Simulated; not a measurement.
Computed with DFT PBE, scalar-relativistic, plane waves, PAW. All cells share a 420 eV cutoff and Γ-centred k meshes spaced at most about 0.3 Å⁻¹ (2π included). No spin polarisation in the final relaxations.

These are static total energies at zero pressure.

Compare these two cells of AlBP2, each relaxed at this level.

1. Space group P-4m2 (No. 115), tetragonal, a = 3.499 Å, c = 5.239 Å. Al is surrounded by 4 P at 2.32 Å; around B lie 4 P at 2.06 Å; P is surrounded by 2 B at 2.06 Å and 2 Al at 2.32 Å.

2. Space group P3m1 (No. 156), trigonal, a = 3.520 Å, c = 6.018 Å. Around Al lie 4 P at 2.27–2.39 Å; B is surrounded by 1 P at 1.99 Å and 3 P at 2.13 Å; around P on its first site lie 3 B at 2.13 Å and 1 Al at 2.39 Å; P on its second site has 1 B at 1.99 Å and 3 Al at 2.27 Å.

Task: Which is lower in energy, and by how much?

Result: Cell 1 is lower, by 48 meV/atom. Cell 1 has Al and B ordered on zinc blende sites, space group P-4m2 (No. 115), 16.0 Å³/atom and a gap of 0.77 eV on its mesh; cell 2 has Al and B ordered on wurtzite sites, space group P3m1 (No. 156), 16.1 Å³/atom and a gap of 0.51 eV. Both come from invented guesses.

Kohn–Sham gaps at this level usually fall short of measured ones. With atoms moved at random, P3m1 came back. Other cells relaxed within their symmetry can be saddle points.

Timing: of two of the runs behind this (PBE cell relaxation; inputs of 4 atoms), the shorter took 24 s of wall time and the longer 38 s, on one thread of AMD EPYC 7R43 (Zen 3). Launch command: `dft run input.yaml --threads 1 --pin off --max-ram 2560MiB --backend cpu --events-out ev --progress --plain --runs-dir out`. The hosts were shared, so the times are rough. The program was a development build.
